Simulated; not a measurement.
The calculation used DFT PBE, scalar-relativistic, plane waves, PAW. Settings: cutoff 420 eV, Γ-centred meshes spaced at most about 0.3 Å⁻¹ (2π included), Gaussian smearing. No spin polarisation.

All energies are static (0 K, no zero-point motion).

Two relaxed structures of Al3InSb4:

A.

```
Al In Sb
1.0
     4.45711    0.00000    0.00000
    -2.22856    3.85997    0.00000
     0.00000    0.00000   14.70358
Al In Sb
3 1 4
Direct
  0.66667 0.33333 0.25579
  0.66667 0.33333 0.74399
  0.33333 0.66667 0.50018
  0.33333 0.66667 0.00192
  0.66667 0.33333 0.44015
  0.66667 0.33333 0.92716
  0.33333 0.66667 0.19662
  0.33333 0.66667 0.68439
```

B.

```
Al In Sb
1.0
     6.32336    0.00000    0.00000
     0.00000    6.32336    0.00000
     0.00000    0.00000    6.32336
Al In Sb
3 1 4
Cartesian
  3.1617 3.1617 0.0000
  3.1617 0.0000 3.1617
  0.0000 3.1617 3.1617
  0.0000 0.0000 0.0000
  4.6878 4.6878 4.6878
  4.6878 1.6356 1.6356
  1.6356 4.6878 1.6356
  1.6356 1.6356 4.6878
```

Task: Which is lower in energy, and by how much?

Result: B is lower, by 12 meV/atom. A has Al and In ordered on wurtzite sites, space group P3m1 (No. 156), 31.6 Å³/atom and a gap of 0.54 eV on its mesh; B has Al and In ordered on zinc blende sites, space group P-43m (No. 215), 31.6 Å³/atom and a gap of 0.79 eV. Counting Sb atoms around Al and In (those within 1.25 times the shortest such distance or 1.15 times the sum of covalent radii), A and B both have Al 4, In 4. Both come from invented guesses. Shaken at random and relaxed again, B came back. The lowest form computed isn't among them: it has Al and In ordered on zinc blende sites, space group I-42m (No. 121), 31.6 Å³/atom and lies 6 meV/atom below the best shown. Checks on B: no imaginary mode at Γ (other wave vectors untested).

Spin–orbit coupling, which can matter for Sb, is left out. Kohn–Sham gaps at this level usually fall short of measured ones. The missing spin–orbit coupling can work the other way here. Cells without such a test can be saddle points. Some types were kept out of the candidates beforehand, so the set may lack a known form.
